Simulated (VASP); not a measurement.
# Ge: A machine-learned force field beside DFT: cell, elastic constants, vibrations

Ge, Fd-3m (no. 227), 8 atoms in the cell. PBE, machine-learned force field beside DFT: cell, elastic constants, modes; PAW potentials Ge (PBE set).

Atoms in the training cell: 64; Temperature the field is meant for (K): 700.

## Input

INCAR.step1:
```
PREC = Accurate ; ENCUT = 230
EDIFF = 1E-7 ; ISMEAR = 0
SIGMA = 0.1 ; ALGO = Normal
LREAL = F ; LASPH = T
NELM = 80 ; NELMIN = 4
LWAVE = F ; LCHARG = F
GGA = PE ; KPAR = 8
IBRION = 2 ; ISIF = 3
NSW = 80 ; EDIFFG = -0.002
```

INCAR.step2, as INCAR.step1 but for:
```
- EDIFF = 1E-7
- IBRION = 2
- NSW = 80
- EDIFFG = -0.002
+ EDIFF = 1E-8
+ IBRION = 6
+ NFREE = 2
+ POTIM = 0.015
+ NSW = 1
```

INCAR.step3:
```
ML_LMLFF = T ; ML_MODE = run
LWAVE = F ; LCHARG = F
IBRION = 2 ; ISIF = 3
NSW = 300 ; EDIFFG = -0.002
```

INCAR.step4:
```
ML_LMLFF = T ; ML_MODE = run
LWAVE = F ; LCHARG = F
IBRION = 6 ; ISIF = 3
NFREE = 2 ; POTIM = 0.015
NSW = 1
```

KPOINTS.step1:
```
k-points
0
Monkhorst-Pack
  4 4 4
```

KPOINTS.step3:
```
k-points
0
Gamma
  1 1 1
```

POSCAR.step1:
```
Ge
1.0
    5.6578200000      0.0000000000      0.0000000000
    0.0000000000      5.6578200000      0.0000000000
    0.0000000000      0.0000000000      5.6578200000
Ge
8
Direct
    0.2500000000      0.2500000000      0.2500000000
    0.5000000000      0.0000000000      0.5000000000
    0.2500000000      0.7500000000      0.7500000000
    0.5000000000      0.5000000000      0.0000000000
    0.7500000000      0.2500000000      0.7500000000
    0.0000000000      0.0000000000      0.0000000000
    0.7500000000      0.7500000000      0.2500000000
    0.0000000000      0.5000000000      0.5000000000
```

Commands (each step's output is kept before the next begins):
```
cat potpaw_PBE.64/Ge/POTCAR > POTCAR
cp INCAR.step1 INCAR
cp KPOINTS.step1 KPOINTS
cp POSCAR.step1 POSCAR
mpirun -np 8 vasp_std > vasp.out
cp CONTCAR POSCAR
cp INCAR.step2 INCAR
mpirun -np 8 vasp_std > vasp.out
cp ../ML_FF.fit ML_FF
cp INCAR.step3 INCAR
cp KPOINTS.step3 KPOINTS
cp POSCAR.step1 POSCAR
mpirun -np 1 vasp_gam > vasp.out
cp CONTCAR POSCAR
cp INCAR.step4 INCAR
mpirun -np 1 vasp_gam > vasp.out
```

## Result

- Volume (Å³/atom), DFT: 24.117
- Volume (Å³/atom), force field: 24.085
- Bulk modulus (GPa), DFT: 60
- Bulk modulus (GPa), force field: 63
- Shear modulus (GPa), DFT: 45
- Shear modulus (GPa), force field: 39
- Volume error (%): -0.13
- Frequency error, modes paired by rank (cm⁻¹): 5.7

Elastic constants (GPa):

|  | DFT | Force field |
|---|---|---|
| C11 | 105.0 | 104.6 |
| C12 | 37.1 | 41.8 |
| C13 | 37.1 | 41.8 |
| C22 | 105.0 | 104.6 |
| C23 | 37.1 | 41.8 |
| C33 | 105.0 | 104.6 |
| C44 | 54.9 | 45.6 |
| C55 | 54.9 | 45.6 |
| C66 | 54.9 | 45.6 |

Modes of this cell (cm⁻¹):

| Mode | DFT | Force field |
|---|---|---|
| 1 | 0.0 | -0.0 |
| 2 | 0.0 | -0.0 |
| 3 | 0.0 | -0.0 |
| 4 | 72.7 | 72.0 |
| 5 | 72.7 | 72.0 |
| 6 | 72.7 | 72.0 |
| 7 | 72.7 | 72.0 |
| 8 | 72.7 | 72.0 |
| 9 | 72.7 | 72.0 |
| 10 | 222.8 | 218.4 |
| 11 | 222.8 | 218.4 |
| 12 | 222.8 | 218.4 |
| 13 | 222.8 | 218.4 |
| 14 | 222.8 | 218.4 |
| 15 | 222.8 | 218.4 |
| 16 | 250.8 | 252.6 |
| 17 | 250.8 | 252.6 |
| 18 | 250.8 | 252.6 |
| 19 | 250.8 | 252.6 |
| 20 | 250.8 | 252.6 |
| 21 | 250.8 | 252.6 |
| 22 | 281.3 | 266.7 |
| 23 | 281.3 | 266.7 |
| 24 | 281.3 | 266.7 |

ML_LOGFILE:
```
ML_LOGFILE 0.2.5

* MEMORY INFORMATION ********************

Estimated memory consumption for ML force field generation (MB):

Persistent allocations for force field  :      6.3
|
|-- CMAT for basis  :      0.6
|-- SINV for basis  :      1.3
|-- FMAT for basis  :      0.0
|-- DESC for basis  :      0.7
|-- DESC product matrix  :      0.6

Persistent allocations for ab initio data     :      0.1
|
|-- Ab initio data  :      0.0
|-- Ab initio data (new)  :      0.1

Temporary allocations for sparsification  :      0.0
|
|-- SVD matrices  :      0.0

Other temporary allocations  :      2.4
|
|-- Descriptors  :      0.0
|-- Regression  :      0.0
|-- Prediction  :      2.4

Total memory consumption  :      8.8

********************

* MACHINE LEARNING SETTINGS ********************

General settings
------------------------------------------------------------
Machine learning operation mode in strings (supertag)  :           run (I) ML_MODE
Machine learning operation mode  :             2     ML_ISTART
Machine learning force field type  :        kernel     ML_TYPE
Controls the verbosity of the output at each MD step when machine learning is used  :             0     ML_OUTPUT_MODE
[... 200 lines left out ...]

Program part                                         system clock (sec)       cpu time (sec)
---------------------------------------------------|--------------------|-------------------
Setup (file I/O, parameters,...)                   |              0.048 |              0.048
Descriptor and design matrix                       |              0.000 |              0.000
Sparsification of configurations                   |              0.003 |              0.003
Regression                                         |              0.000 |              0.000
Prediction                                         |              0.011 |              0.011
---------------------------------------------------|--------------------|-------------------
TOTAL                                              |              0.062 |              0.062

********************
```

ML_LOGFILE.step3:
```
ML_LOGFILE 0.2.5

* MEMORY INFORMATION ********************

Estimated memory consumption for ML force field generation (MB):

Persistent allocations for force field  :      6.3
|
|-- CMAT for basis  :      0.6
|-- SINV for basis  :      1.3
|-- FMAT for basis  :      0.0
|-- DESC for basis  :      0.7
|-- DESC product matrix  :      0.6

Persistent allocations for ab initio data     :      0.1
|
|-- Ab initio data  :      0.0
|-- Ab initio data (new)  :      0.1

Temporary allocations for sparsification  :      0.0
|
|-- SVD matrices  :      0.0

Other temporary allocations  :      2.5
|
|-- Descriptors  :      0.0
|-- Regression  :      0.0
|-- Prediction  :      2.5

Total memory consumption  :      8.9

********************

* MACHINE LEARNING SETTINGS ********************

General settings
------------------------------------------------------------
Machine learning operation mode in strings (supertag)  :           run (I) ML_MODE
Machine learning operation mode  :             2     ML_ISTART
Machine learning force field type  :        kernel     ML_TYPE
Controls the verbosity of the output at each MD step when machine learning is used  :             0     ML_OUTPUT_MODE
[... 200 lines left out ...]

Program part                                         system clock (sec)       cpu time (sec)
---------------------------------------------------|--------------------|-------------------
Setup (file I/O, parameters,...)                   |              0.046 |              0.046
Descriptor and design matrix                       |              0.000 |              0.000
Sparsification of configurations                   |              0.003 |              0.003
Regression                                         |              0.000 |              0.000
Prediction                                         |              0.007 |              0.007
---------------------------------------------------|--------------------|-------------------
TOTAL                                              |              0.057 |              0.056

********************
```

VASP 6.6.1 took 38 s on 8 cores (Intel Xeon 6975P-C (Granite Rapids)), a shared host.
